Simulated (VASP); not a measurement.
A run of VASP 6.6.1 is set up as follows.

POSCAR

```
MgTe
1.0
    4.2102256343      0.0000000000      0.0000000000
   -2.1051128171      3.6461623549      0.0000000000
    0.0000000000      0.0000000000      6.8610786165
Mg Te
2 2
Direct
    0.0000000000      0.0000000000      0.0000000000
    0.0000000000      0.0000000000      0.5000000000
    0.3333333333      0.6666666667      0.2500000000
    0.6666666667      0.3333333333      0.7500000000
```

File INCAR.step1:

```
SYSTEM = MgTe
PREC     = Accurate       ! precision mode
ENCUT    = 520            ! plane-wave cutoff, eV
ISMEAR   = 0              ! smearing method
SIGMA    = 0.01           ! smearing width, eV
LREAL    = .False.        ! projectors in reciprocal space
LASPH    = .True.         ! aspherical terms in the spheres
NELM     = 100            ! most SCF steps
NBANDS   = 16             ! bands
GGA      = PE             ! functional
ALGO     = Normal         ! electronic algorithm
EDIFF    = 1E-4           ! SCF threshold, eV
LWAVE    = .True.         ! write WAVECAR
LCHARG   = .False.        ! write CHGCAR
```

The input INCAR.step2:

```
SYSTEM = MgTe
PREC     = Accurate       ! precision mode
ENCUT    = 520            ! plane-wave cutoff, eV
EDIFF    = 1E-6           ! SCF threshold, eV
ISMEAR   = 0              ! smearing method
SIGMA    = 0.01           ! smearing width, eV
LREAL    = .False.        ! projectors in reciprocal space
LASPH    = .True.         ! aspherical terms in the spheres
NELM     = 100            ! most SCF steps
ALGO     = Normal         ! electronic algorithm
ISIF     = 2              ! what is computed and relaxed
LWAVE    = .False.        ! write WAVECAR
LCHARG   = .True.         ! write CHGCAR
METAGGA  = R2SCAN         ! meta-GGA
LMIXTAU  = .True.       
LELF     = .True.         ! ELF
LVHAR    = .True.       
NBANDS   = 16             ! bands
ISTART   = 1
```

KPOINTS

```
Automatic mesh
0
Gamma
  6 6 4
  0 0 0
```

Potentials or basis: VASP PAW PBE potentials, release 64 (Mg, Te).

Launch:

```sh
$ cat potpaw_PBE.64/Mg/POTCAR potpaw_PBE.64/Te/POTCAR > POTCAR
$ cp INCAR.step1 INCAR
$ mpirun -np 1 vasp_std > vasp.out
$ cp INCAR.step2 INCAR
$ mpirun -np 1 vasp_std > vasp.out
```

(1) Predict the pressure.

(2) Estimate the band gap on the k mesh.

Answers

(1) -0.1 GPa.

(2) 1.36 eV, indirect (least direct gap 2.69 eV).

Caveat: the PAW data sets were made with another functional, which shifts forces and pressure a little; spin-orbit coupling is left out, which moves the levels of the heavy elements.

The r2SCAN single point behind this (4 atoms in its input) took 3.9 min of wall time on one MPI rank of Intel Xeon Platinum 8175M (Skylake/Cascade Lake). The host was shared, so the time is rough.
